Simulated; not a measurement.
# ThP (rocksalt structure)

Method: HSE06, scalar-relativistic; no spin polarisation; PAW, 420 eV, 6×6×6 k-mesh, Gaussian smearing of 0.05 eV. The datasets are the program's generated set soft_2.

```
Th P
1.0
     0.00000    2.92079    2.92079
     2.92079    0.00000    2.92079
     2.92079    2.92079    0.00000
Th P
1 1
Direct
  0.50000 0.50000 0.50000
  0.00000 0.00000 0.00000
```

The start was a prototype's sites filled with these elements; the Crystallography Open Database holds the compound in this structure.

The volume is at zero pressure for this level.

The cell has space group Fm-3m (read at 0.01 Å). In it the stress is -0.24, -0.24, -0.24, 0.00, 0.00, 0.00 GPa and the largest force component 0.000 eV/Å. Each change below starts from this cell, without further relaxation. Stress is in GPa, positive in compression, in the order xx, yy, zz, yz, xz, xy; energies are counted from the cell above and are free energies with the smearing's entropy, which match forces and stress in a metal.

Question: One atom was moved along a Cartesian axis, and these forces appeared. Which atom, and about how far?
```tsv
atom	Fx (eV/Å)	Fy	Fz
Th1	0.000	-1.049	0.000
P2	0.000	1.049	0.000
```

Answer: Atom 1 (Th) is moved by 0.12 Å along y; the energy changes by 62.4 meV per cell. Moving the other atom the opposite way is the same thing.

Question: A single strain component, atoms carried along, gave the stress -0.28, -0.19, -0.28, 0.00, -0.67, 0.00. Which component, and about how large?

Answer: An engineering strain of 2 % in xz; the energy changes by 1.7 meV per cell.

For elements this heavy, spin–orbit coupling would shift levels and gaps; it isn't included here. The cell is a metal with an odd number of electrons, and spin polarisation wasn't tried. Pressures of hybrids are less tightly converged. For a metal under a hybrid functional this mesh is coarse.

Timing: 3 timed runs behind this (HSE06 single point; inputs of 2 atoms) needed 23 s to 1.8 min of wall time each, on 4 threads of Arm Neoverse V2. Launch command: `dft run input.yaml --threads 4 --pin off --max-ram 8192MiB --backend cpu --events-out ev --progress --plain --runs-dir out`. The hosts were shared with other jobs. The program was a development build.
